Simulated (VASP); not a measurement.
# CF₄: dipole of a molecule

CF₄, molecule in box, 5 atoms in the cell. B3LYP; PAW potentials F, C (PBE set).

Vacuum between images (Å): 15; Starting geometry: molecule relaxed first with PBE.

## Input

INCAR:
```
SYSTEM = CF4
PREC = Accurate ; ENCUT = 725
EDIFF = 1E-7 ; ISMEAR = 0
SIGMA = 0.01 ; LREAL = .FALSE.
LASPH = .TRUE. ; ALGO = All
NELM = 120 ; LWAVE = .FALSE.
LCHARG = .FALSE. ; GGA = B3
LHFCALC = .TRUE. ; AEXX = 0.2
AGGAX = 0.72 ; AGGAC = 0.81
ALDAC = 0.19 ; ISYM = 0
PRECFOCK = Fast ; ISEARCH = 1
HFRCUT = -1 ; IDIPOL = 4
DIPOL = 0.5 0.5 0.5 ; LDIPOL = .TRUE.
LVHAR = .TRUE.
```

KPOINTS:
```
Automatic mesh
0
Gamma
  1 1 1
  0 0 0
```

POSCAR:
```
CF4
1.0
   17.0500000000      0.0000000000      0.0000000000
    0.0000000000     17.0500000000      0.0000000000
    0.0000000000      0.0000000000     17.0500000000
F C
4 1
Direct
    0.4399245328      0.4890357708      0.5585221316
    0.5600754672      0.4575202436      0.5244430019
    0.4630323250      0.4404807086      0.4414778684
    0.5025678343      0.5595192914      0.4707730580
    0.4913996609      0.4866380674      0.4988035074
```

Commands:
```
cat potpaw_PBE.64/F/POTCAR potpaw_PBE.64/C/POTCAR > POTCAR
mpirun -np 4 vasp_gam > vasp.out
```

## Result

- Dipole moment (D): 0.00
- HOMO under the vacuum level (eV): 12.43
- HOMO-LUMO gap (eV): 12.18

VASP 6.6.1 took 396 s on 4 cores (Intel Xeon 6975P-C (Granite Rapids)), a shared host.
